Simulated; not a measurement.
This GaAs structure is the end of a relaxation. The cell was found from a structure generator's guess, not taken from experiment.

All numbers below come from an electronic-structure code, DFT PBE, scalar-relativistic, plane waves, PAW. Cutoff 420 eV, Γ-centred mesh, Gaussian smearing, no spin polarisation.

The sheet is periodic along a and b; c holds vacuum.

```
Ga As
1.0
     4.09332    0.00000    0.00000
    -2.04666    3.54492    0.00000
     0.00000    0.00000   23.80000
Ga As
1 1
Direct
  0.33333 0.66667 0.29412
  0.00000 0.00000 0.29412
```

The zero of energy is the elements' standard structures at the same level; no fitted shifts are applied.

**Question.** What layer group does it have?

**Answer.** p-6m2 (No. 78). In-plane cell: a = 4.093 Å, b = 4.093 Å, γ = 120.0°, thickness 0.00 Å between the outermost nuclei. Ga at height 0.00 Å has 3 As at 2.36 Å; As at height 0.00 Å has 3 Ga at 2.36 Å.

**Question.** How far does it lie from the elements in energy?

**Answer.** +0.11 eV/atom. A positive value: parting into the elements would lower its energy.

**Question.** Is it a metal?

**Answer.** There is no gap on the 18×18×1 mesh, but valence and conduction bands overlap by only 0.12 eV, so at this level it is a semimetal.

The last run used an 18×18×1 mesh for its 2-atom cell and Gaussian smearing of 0.10 eV. The zero gap may come from the functional, which often closes small gaps, or the cell may be a true semimetal. The reference form of As is held partly by dispersion forces, which this level lacks. Symmetry constrained the relaxation, so the result can be a saddle point.

Wall time of the runs with 2 atoms in the input, where recorded: PBE single point, 4.1 s; PBE cell relaxation (2 runs), 20 s to 1.7 min each. They ran on one thread of Arm Neoverse V2. Launch command: `dft run input.yaml --threads 1 --pin off --max-ram 2560MiB --backend cpu --events-out ev --progress --plain --runs-dir out`. The times give a sense of scale, and aren't a controlled comparison. The hosts were shared, so the times are rough. The program was a development build.
